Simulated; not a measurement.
Structure relaxation of Sb3P

Theory: DFT PBE, scalar-relativistic, plane waves, PAW. Cutoff 420 eV, Γ-centred k mesh, Gaussian smearing, no spin polarisation in the final step.

Sb3P was placed on the anti-BiF3 (D0_3) structure type (Fm-3m, No. 225), with P in place of Bi, Sb in place of F, at a guessed volume.

```yaml
crystal:
  lattice:
    - [0.00000, 3.86185, 3.86185]
    - [3.86185, 0.00000, 3.86185]
    - [3.86185, 3.86185, 0.00000]
  atoms:
    - { symbol: Sb, position: [0.50000, 0.50000, 0.50000] }
    - { symbol: Sb, position: [0.25000, 0.25000, 0.25000] }
    - { symbol: Sb, position: [0.75000, 0.75000, 0.75000] }
    - { symbol: P, position: [0.00000, 0.00000, 0.00000] }
```

Steps on the 4×4×4 mesh (4 atoms). 5 of 5 steps are shown, and the free energy counts from the last. Trial steps that were taken back and renewals of the plane-wave basis can be among the rows.

```tsv
step	ΔF (meV/atom)	V (Å³/atom)	P (GPa)
1	144.4	28.80	-7.99
2	3.7	24.79	-1.96
3	0.2	23.72	1.11
4	-0.9	24.08	-0.01
5	0.0	24.08	-0.02
```

A final relaxation ran on a 12×12×12 mesh. The relaxed crystal, Fm-3m (No. 225):

```cif
data_structure
_symmetry_space_group_name_H-M 'Fm-3m'
_symmetry_Int_Tables_number 225
_cell_length_a 7.2893
_cell_length_b 7.2893
_cell_length_c 7.2893
_cell_angle_alpha 90.000
_cell_angle_beta 90.000
_cell_angle_gamma 90.000
_cell_volume 387.31
loop_
_atom_site_label
_atom_site_type_symbol
_atom_site_symmetry_multiplicity
_atom_site_Wyckoff_symbol
_atom_site_fract_x
_atom_site_fract_y
_atom_site_fract_z
_atom_site_occupancy
Sb1 Sb 4 b 0.50000 0.00000 0.00000 1
Sb2 Sb 8 c 0.25000 0.75000 0.75000 1
P1 P 4 a 0.00000 0.00000 0.00000 1
```

```json
{
 "Volume per atom": "24.21 Å³",
 "Density": "6.80 g/cm³",
 "Energy over the elements": "0.42 eV/atom",
 "Gap on the 12×12×12 mesh": "0 eV (a metal)"
}
```

Formation energies are uncorrected and refer to the elements' standard structures at the same level.

The final run used a 12×12×12 mesh on its 4-atom cell and 0.10 eV smearing. The k mesh leaves about 4 meV/atom of noise in metals. Spin–orbit coupling is left out.

Symmetry constrained the relaxation, so the result can be a saddle point.

Cost: 3 runs of about 1.1 core-minutes in all, on Arm Neoverse V1 (shared hosts).